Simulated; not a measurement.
This guess for B₂As₃ is about to be relaxed.

```
B As
1.0
     3.45000    0.00000    0.00000
    -1.72500    2.98779    0.00000
     0.00000    0.00000   16.10000
B As
4 6
Cartesian
  1.7250 0.9959 13.3308
  0.0000 0.0000 10.5616
  0.0000 1.9919 2.7692
  0.0000 0.0000 5.5384
  1.7250 0.9959 15.3997
  0.0000 0.0000 12.6305
  0.0000 1.9919 9.8596
  0.0000 1.9919 0.7004
  0.0000 0.0000 3.4696
  1.7250 0.9959 6.2404
```

Method: DFT PBE, scalar-relativistic, plane waves, PAW. Cutoff 420 eV, Gaussian smearing, Γ-centred meshes. Cell and atoms relax first on a coarse mesh, the cell is then made exact in the group found at 0.06 to 0.08 Å, and last on a converged mesh; the steps can't lower the symmetry of their start. No spin polarisation.

A guess keeps its type if space group and coordination stay and the shape of the cell changes little (axis ratios within about 15 %, angles within 6°); the volume may change.

Question: Will the relaxed cell still be of the starting type?

Answer: It keeps its type. The symmetry stays P-3m1 (No. 164). The volume per atom shrinks by 6.1 %, from 16.6 to 15.6 Å³. The shortest distance goes from 2.07 Å (B–As) to 2.09 Å (B–As). The ratio c/a of the conventional cell changes by a factor of 0.96. Counting neighbours within 15 % of an atom's shortest distance, the start has As 1/3/4, B 4 and the end As 1/3/4, B 4.

Energies over the elements count from the elements' standard structures at the same level, with no fitted energy shifts.

Question: At what energy does it end?

Answer: +0.26 eV/atom. It can't be a ground state, since the elements alone are lower.

The last run used a 12×12×2 mesh (in the run's order of axes) for its 10-atom cell and Gaussian smearing of 0.10 eV. No dispersion correction is applied, so the spacing and binding between layers, chains or molecules are poorly described. The reference form of As is held partly by dispersion forces, which this level lacks. A later test with randomly moved atoms led to a structure 48 meV/atom lower, so this end is a saddle point or a shallow minimum. Another cell of the same search, in P-1, lies 48 meV/atom lower, so this cell isn't the stable form at this level.

In counts of neighbours, a slash parts the counts of unlike sites.

Run times: 3 of the runs behind this (PBE cell relaxation; inputs of 10 atoms) needed 22 s to 2.5 min of wall time each, on 1 to 4 threads of Arm Neoverse V2. Launch command of the longest: `dft run input.yaml --threads 1 --pin off --max-ram 2560MiB --backend cpu --events-out ev --progress --plain --runs-dir out`. The hosts were shared, so the times are rough. The program was a development build.
